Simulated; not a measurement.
Relaxed free-standing sheet of LaBr2:

```yaml
crystal:
  lattice:
    - [4.08289, 0.00000, 0.00000]
    - [-2.04145, 3.53589, 0.00000]
    - [0.00000, 0.00000, 32.00000]
  periodic: [true, true, false]
  atoms:
    - { symbol: La, position: [0.00000, 0.00000, 0.50000] }
    - { symbol: Br, position: [0.33333, 0.66667, 0.56037] }
    - { symbol: Br, position: [0.33333, 0.66667, 0.43963] }
```

These are results of an electronic-structure code, DFT PBE+D3(BJ), scalar-relativistic, plane waves, PAW, not measurements. Plane waves to 420 eV, a k mesh through Γ of 12×12×1 on the computed 3-atom cell and Gaussian smearing (0.02 eV); collinear spin with starting moments 0.4 0.0 0.0 μB. The sheet is isolated along c (Coulomb cut-off).

| Property | Result |
| --- | --- |
| Band gap on the sampled k points | 0.57 eV |
| Least direct gap | 0.93 eV |
| Ionisation potential from the Kohn-Sham band edge | 4.13 eV |
| Electron affinity from the Kohn-Sham band edge | 3.56 eV |
| Nature of the gap | between opposite spins; within one spin it is 0.88 eV (up) and 4.22 eV (down) at most |
| Moment | 1.00 μB per cell |
| Bader charges (e) | La1 1.38, Br2 -0.69, Br3 -0.69 |

The state reached may not be the lowest one. Spin-orbit coupling is left out, which matters for the bands of heavy elements. Empty f levels come out too low without a Hubbard U and can form the conduction band's edge or flat bands above it. The sheet is a generated trial structure of the 1H type, which may not exist. Gaps are read on the k points sampled, so a band crossing between them can be missed.

The PBE+D3(BJ) single point behind this (3 atoms in its input) took 2.3 min of wall time on 4 threads of Intel Xeon at 2.5 GHz (Skylake/Cascade Lake), with a peak memory of 1.1 GiB. Command: `dft run input.yaml --threads 4 --pin off --max-ram 10240MiB --backend cpu --events-out ev --progress --plain --runs-dir out`. The host was shared, and the program was a development build.
